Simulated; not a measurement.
# Two self-consistent states of NiPdF6

Aim: solve NiPdF6 (a known cell with an atom removed, added or exchanged) from each of its saved states, at one geometry and mesh, and see which is lowest and how they differ.

Method: DFT, PBE, with U_eff = 3.01 eV on Ni d, U_eff = 3.41 eV on Pd d, plane waves, PAW.

**1. The cell**

Cell: a = 4.888 Å, b = 4.903 Å, c = 5.354 Å, α = 117.41°, β = 118.77°, γ = 58.67°. First neighbours, in Å: F1: 1 F at 1.81; F2: 1 Ni at 1.78; Pd3: 1 F at 1.66; F4: 1 F at 1.95, 1 Ni at 1.96; F5: 1 F at 1.94, 1 Ni at 2.10; F6: 1 F at 1.92, 1 Ni at 2.15; Ni7: 5 F at 1.78 to 2.17, 1 Pd at 2.01; F8: 1 Pd at 1.66.

Coordinates:

```
CELL_PARAMETERS angstrom
2.39057 4.26367 -0.05360
-2.40570 4.27241 0.00972
-0.05210 -2.86822 4.52074
ATOMIC_POSITIONS crystal
F 0.24061 0.60962 0.77633
F 0.88474 0.25622 0.74594
Pd 0.63419 0.89680 0.77349
F 0.74004 0.39872 0.23016
F 0.06858 0.75379 0.23150
F 0.38188 0.07496 0.21290
Ni 0.52580 0.49178 0.50535
F 0.97527 0.99039 0.97549
```

The cell carries a charge of +1 e on a uniform background.

The states: A, F5 up, Ni7 up (collinear spin); B, F1 down, F5 down, Ni7 up, F8 down (collinear spin). Each run reads its own saved solution as saved_state.

**2. Run from state A**

File input.yaml:

```yaml
crystal:
  lattice:
    - [2.390569, 4.263673, -0.053601]
    - [-2.405697, 4.272407, 0.009725]
    - [-0.052095, -2.868217, 4.520742]
  atoms:
    - { symbol: F, position: [0.240615, 0.609622, 0.776328] }
    - { symbol: F, position: [0.884742, 0.256225, 0.745937] }
    - { symbol: Pd, position: [0.634191, 0.896796, 0.773487], spin: -2.0 }
    - { symbol: F, position: [0.740036, 0.398721, 0.230164] }
    - { symbol: F, position: [0.068582, 0.753791, 0.231502] }
    - { symbol: F, position: [0.381884, 0.074961, 0.212895] }
    - { symbol: Ni, position: [0.5258, 0.491783, 0.505345], spin: 2.64 }
    - { symbol: F, position: [0.975267, 0.990387, 0.975491] }
kpoints:
  mp_grid: { grid: [5, 5, 4], shift: [0.5, 0.5, 0.5] }
magnetization:
  spin_polarized: true
scf:
  occupations: { method: cold, width: 0.0639 }
  lower_state_search: "off"
  max_iter: 200
hamiltonian:
  pseudopotentials: { kind: paw }
  xc: pbe
  hubbard:
    projectors: all-electron-ortho-atomic
    sites:
      - { species: Ni, l: d, u_eff: 3.01 }
      - { species: Pd, l: d, u_eff: 3.41 }
    double_counting: amf
total_charge: 1
basis:
  ecutwfc: 420
  fft_grid_basis: typed
output:
  forces: true
  stress: true
  eigenvalues: true
  populations: true
  elf: true
  write_potential: true
  volumetric_format: npy
  dos:
    e_range: [-12, 8]
    de: 0.05
    projected: { site_lists: { F: [F], Ni: [Ni], Pd: [Pd] } }
checkpoint:
  read: saved_state
```

**4. Run from state B**

Edit input.yaml of step 2 so:

```diff
@@ -8,3 +8,3 @@
     - { symbol: F, position: [0.884742, 0.256225, 0.745937] }
-    - { symbol: Pd, position: [0.634191, 0.896796, 0.773487], spin: -2.0 }
+    - { symbol: Pd, position: [0.634191, 0.896796, 0.773487] }
     - { symbol: F, position: [0.740036, 0.398721, 0.230164] }
@@ -12,3 +12,3 @@
     - { symbol: F, position: [0.381884, 0.074961, 0.212895] }
-    - { symbol: Ni, position: [0.5258, 0.491783, 0.505345], spin: 2.64 }
+    - { symbol: Ni, position: [0.5258, 0.491783, 0.505345] }
     - { symbol: F, position: [0.975267, 0.990387, 0.975491] }
@@ -39,2 +39,3 @@
   eigenvalues: true
+  bader: true
   populations: true
```

(Steps that only read results are left out.)

What does the calculation give? Wanted: for each run, free energy; largest site moment; size of the net moment; gap; pressure; largest force.

As calculated:

```tsv
state	free energy (meV/atom)	largest site moment (μB)	size of the net moment (μB/cell)	gap (eV)	pressure (GPa)	largest force (eV/Å)	SCF cycles
A	12.2	0.54	0.86	metal	–	9.46	20
B	0.0	0.50	1.00	half-metal	–	9.50	23
```

The cell is charged, so the pressure depends on the background and is left out.

What this shows: State B lies lowest, 12.2 meV per atom under state A. They differ in kind: A is a metal, B is a half-metal. The atoms are far from rest (forces to 9.5 eV/Å), so order and character hold for this geometry alone. Every run converged, so convergence alone does not show that a state is the lowest.

Limits of this run: the k mesh is coarse for a cell without a gap; atoms or cell far from equilibrium; charged cell with a uniform background.

Cost: of two timed runs behind this (inputs of 8 atoms), the shorter took 96 s of wall time and the longer 2.8 min, on one thread (processor not recorded). The program was a development build.
